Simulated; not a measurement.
# Where the states of Ag$_{2}$S lie

```xyz
3
Lattice="0.0000 3.1177 3.1177 3.1177 0.0000 3.1177 3.1177 3.1177 0.0000" Properties=species:S:1:pos:R:3 pbc="T T T"
S     0.0000    0.0000    0.0000
Ag    1.5589    1.5589    1.5589
Ag    4.6766    4.6766    4.6766
```

The cell was built from the fluorite type and relaxed in the same program, and has space group Fm-3m; it needn't be a known or the stable phase.

Theory: DFT, PBE, all-electron LAPW, scalar-relativistic.

The runs use a Γ-centred 11×11×11 k mesh, Fermi–Dirac smearing of 0.05 eV, basis error target 0.5 meV/atom, no spin polarisation.

Problem. Where is the centre of the filled Ag 4d states between -14 eV and the top of the filled states?

Solution. -3.64 eV from the Fermi level.

Problem. Tabulate the density of states.

Solution. States per eV and cell, averaged over 0.6 eV, from -5.8 to 3.6 eV, with energies (bin centres) from the Fermi level; empty bins are left out. The partial columns, the largest 4 alone, are projections on Löwdin-orthogonalised atomic shells (those that the program's projection atoms carry: the occupied ones and, for some elements, an empty d or f shell; other empty shells have no column), summed over atoms of an element. Weights on diffuse s and p shells depend on that basis and aren't pure angular character.
```csv
E (eV),total,Ag 4d,S 3p,Ag 5s,S 3s
-5.6,3.85,1.61,1.60,0.60,0.01
-5.0,5.68,3.12,2.28,0.25,0.00
-4.4,4.67,4.48,0.14,0.02,0.00
-3.8,9.35,8.94,0.24,0.07,0.03
-3.2,9.73,9.31,0.24,0.08,0.05
-2.6,2.30,1.84,0.30,0.08,0.05
-2.0,2.42,1.40,0.70,0.21,0.07
-1.4,2.44,1.10,1.04,0.19,0.05
-0.8,2.10,0.79,1.18,0.06,0.01
-0.2,0.52,0.17,0.33,0.01,0.00
0.4,0.20,0.02,0.08,0.07,0.02
1.0,0.57,0.02,0.14,0.32,0.06
1.6,0.70,0.02,0.16,0.40,0.06
2.2,0.94,0.02,0.16,0.47,0.05
2.8,0.80,0.02,0.08,0.37,0.02
3.4,0.93,0.03,0.09,0.61,0.00
```

Time and hardware: the run behind this (3 atoms in its input) took 47 s of wall time on one thread (processor not recorded). The program was a development build.
